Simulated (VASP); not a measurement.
# Settings for Li: self-consistent run

Li, I4/mmm (no. 139), 1 atom in the cell. PBE; PAW potentials Li_sv (PBE set). VASP 6.6.1.

Wanted: stress within 1 GPa.

What the run is for: stress.

Caution: the series after EDIFF ran at its loose choice, so their scatter is partly unfinished convergence.

POSCAR:
```
Li
1.0
    0.0000000000      2.2020000000      2.1799800000
    2.2020000000      0.0000000000      2.1799800000
    2.2020000000      2.2020000000      0.0000000000
Li
1
Direct
    0.0000000000      0.0000000000      0.0000000000
```

The series start from Plane-wave cutoff (eV): 650; Smearing width (eV): 0.1; k-point mesh: 14 × 14 × 14; Precision mode (PREC): Accurate; Electronic threshold (eV): 1e-6; Bands in all (NBANDS): 11; Aspherical gradient terms in the spheres (LASPH): yes; Electronic algorithm: ALGO=Normal; Density mixing: defaults; Use of symmetry (ISYM): defaults. Each series keeps the choices made before it, and each single choice may use up half of a tolerance.

## Plane-wave cutoff (eV)

| Plane-wave cutoff (eV) | Stress, largest deviation (GPa) | SCF iterations | Time (s) |
|---|---|---|---|
| 400 | 3.5 | 10 | 26 |
| 500 | 0.1 | 8 | 34 |
| 580 | 0.0 | 8 | 32 |
| 650 | 0.1 | 8 | 60 |
| 750 | 0.1 | 9 | 56 |
| 880 | 0.0 | 9 | 65 |
| 1050 (reference) | 0.0 | 9 | 108 |

Chosen: 500, the loosest value from which every tighter one stays within half of the tolerance.

## Smearing width (eV)

| Smearing width (eV) | Stress, largest deviation (GPa) | SCF iterations | Time (s) |
|---|---|---|---|
| 0.4 | 0.0 | 8 | 28 |
| 0.3 | 0.0 | 8 | 28 |
| 0.2 | 0.0 | 8 | 27 |
| 0.15 | 0.0 | 8 | 27 |
| 0.1 | 0.0 | 8 | 34 |
| 0.05 (reference) | 0.0 | 8 | 30 |

Chosen: 0.4.

These runs use the 14 × 14 × 14 mesh, and narrower widths need denser meshes.

## k-point mesh

| k-point mesh | Stress, largest deviation (GPa) | SCF iterations |
|---|---|---|
| 5 × 5 × 5 | 0.2 | 10 |
| 6 × 6 × 6 | 0.2 | 8 |
| 8 × 8 × 8 | 0.1 | 8 |
| 9 × 9 × 9 | 0.0 | 8 |
| 12 × 12 × 12 | 0.0 | 8 |
| 14 × 14 × 14 | 0.0 | 8 |
| 17 × 17 × 17 | 0.0 | 8 |
| 20 × 20 × 20 (reference) | 0.0 | 8 |

Chosen: 5 × 5 × 5.

## Precision mode (PREC)

| Precision mode (PREC) | Stress, largest deviation (GPa) | SCF iterations |
|---|---|---|
| SingleN | 0.1 | 8 |
| Normal | 0.0 | 10 |
| Accurate (reference) | 0.0 | 10 |

Chosen: SingleN.

## Electronic threshold (eV)

| Electronic threshold (eV) | Stress, largest deviation (GPa) | SCF iterations | Time (s) |
|---|---|---|---|
| 0.001 | 1.0 | 6 | 1.3 |
| 0.0001 | 0.0 | 8 | 1.6 |
| 1e-5 | 0.0 | 8 | 1.6 |
| 1e-6 | 0.0 | 8 | 1.6 |
| 1e-7 | 0.0 | 11 | 2.0 |
| 1e-8 (reference) | 0.0 | 13 | 2.1 |

Chosen: 0.0001.

## Bands in all (NBANDS)

| Bands in all (NBANDS) | Stress, largest deviation (GPa) | SCF iterations | Time (s) |
|---|---|---|---|
| 3 | 0.2 | 8 | 0.9 |
| 4 | 0.0 | 8 | 1.0 |
| 6 | 0.0 | 8 | 1.2 |
| 8 | 0.0 | 8 | 1.3 |
| 11 | 0.0 | 8 | 1.6 |
| 20 (reference) | 0.0 | 8 | 2.2 |

Chosen: 3.

## Aspherical gradient terms in the spheres (LASPH)

| Aspherical gradient terms in the spheres (LASPH) | Stress, largest deviation (GPa) | SCF iterations | Time (s) |
|---|---|---|---|
| yes | 0.0 | 8 | 0.9 |
| no | 0.0 | 8 | 0.8 |

Chosen: yes; no other choice that stays within half of the tolerance saves 30 % of the time.

## Electronic algorithm

| Electronic algorithm | Stress, largest deviation (GPa) | SCF iterations | Time (s) |
|---|---|---|---|
| ALGO=Normal | 0.0 | 8 | 0.9 |
| ALGO=Fast | 0.4 | 8 | 0.9 |
| ALGO=VeryFast | 0.4 | 18 | 1.3 |
| ALGO=All ISEARCH=1 | 0.3 | 7 | 0.9 |
| ALGO=All ISEARCH=0 | 0.3 | 7 | 0.9 |
| ALGO=Damped TIME=0.4 | 0.3 | 12 | 1.1 |
| ALGO=Damped TIME=0.1 | 0.3 | 17 | 1.3 |

Chosen: ALGO=Normal.

## Density mixing

| Density mixing | Stress, largest deviation (GPa) | SCF iterations | Time (s) |
|---|---|---|---|
| defaults | 0.0 | 8 | 0.9 |
| AMIX=0.6 | 0.4 | 8 | 0.9 |
| AMIX=0.4 IMIX=1 | 0.6 | 8 | 0.9 |
| AMIN=0.01 | 0.0 | 8 | 0.9 |
| AMIX=0.8 | 0.2 | 7 | 0.9 |
| WC=0 | 0.2 | 8 | 0.9 |
| INIMIX=0 | 0.1 | 8 | 0.9 |

Chosen: defaults.

All of these runs have EDIFF = 0.0001, as chosen above, so part of the differences may be unfinished self-consistency or another electronic state.

## Use of symmetry (ISYM)

| Use of symmetry (ISYM) | Stress, largest deviation (GPa) | SCF iterations | Time (s) |
|---|---|---|---|
| defaults | 0.0 | 8 | 0.9 |
| ISYM=1 | 0.0 | 8 | 0.9 |
| ISYM=0 | 0.4 | 8 | 1.5 |
| ISYM=-1 | 0.3 | 8 | 2.4 |

Chosen: defaults.

## All choices together

| Input | Stress, largest deviation (GPa) |
|---|---|
| the program's defaults (naive) | 0.5 |
| chosen settings | 0.2 |
| reference settings throughout | 0.0 |

The tolerance is met.

Values of the reference run: Stress: -0.6171, 0, 0, 0, -0.6171, 0, 0, 0, -0.6152 GPa.

## The input

INCAR:
```
SYSTEM = Li
  GGA = PE
  ISMEAR = 1
  SIGMA = 0.4
  LWAVE = .False.
  LCHARG = .False.
  ISIF = 2
  PREC = SingleN
  LASPH = .True.
  LREAL = .False.
  ALGO = Normal
  EDIFF = 1E-4
  NELM = 120
  GGA_COMPAT = .False.
  ENCUT = 500
  NBANDS = 3
```

KPOINTS:
```
Automatic mesh
0
Gamma
  5 5 5
  0 0 0
```

Commands:
```
cat potpaw_PBE.64/Li_sv/POTCAR > POTCAR
mpirun -np 1 vasp_std > vasp.out
```

The naive input happens to agree within the tolerance here, in 1.9 s.

The chosen input took VASP 6.6.1 0.9 s on 1 core (AMD EPYC 7R43 (Zen 3)), a shared host.

## An input that fails: one k point for a small cell

It runs to its end, but against the unchanged starting input it is off by 7.4 GPa in the stress.

k mesh: 14 × 14 × 14 becomes 1 × 1 × 1.

Changes against the starting input:
```
- NELM = 120
+ NELM = 58
```
